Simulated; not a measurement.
**All-electron DFT: RhC**

Cell: artificial RhC in a simple cubic array of dimers (box 2.5 bond lengths wide), strained and with atoms displaced, expanded.

PBE, LAPW, all electrons, scalar relativity, no spin–orbit coupling, point nuclei. k-points 2×2×2 (shift 0.5, 0.5, 0.5 mesh steps), Fermi–Dirac smearing of 0.15 eV. The mesh is coarse, so the numbers hold for this sampling and aren't converged over the zone. In metals such a mesh can move stress, forces and moments by their own size. Spin-restricted. Thinly bonded d atoms may carry moments, which this run forbids. Atoms are numbered as listed.

```xyz
2
Lattice="4.4467 -0.0376 0.1276 -0.0376 4.0520 0.0798 0.1276 0.0798 4.2255" Properties=species:S:1:pos:R:3 pbc="T T T"
Rh    4.1536    1.1508    1.0164
C     5.1739    2.1173    2.0031
```

Task: Give the forces on the atoms and the pressure.

Result: 
| atom | Fx (eV/Å) | Fy (eV/Å) | Fz (eV/Å) |
| --- | --- | --- | --- |
| Rh1 | 1.531 | 1.297 | 1.395 |
| C2 | -1.531 | -1.297 | -1.395 |

Stress (GPa; xx, yy, zz, yz, xz, xy; compression positive): -6.10, -7.65, -6.96, -2.52, -2.99, -2.52.

| Property | Result |
| --- | --- |
| All-electron E − TS, for this scheme | -131220.508 eV |
| Pressure | -6.90 GPa |
| Largest force | 2.444 eV/Å |
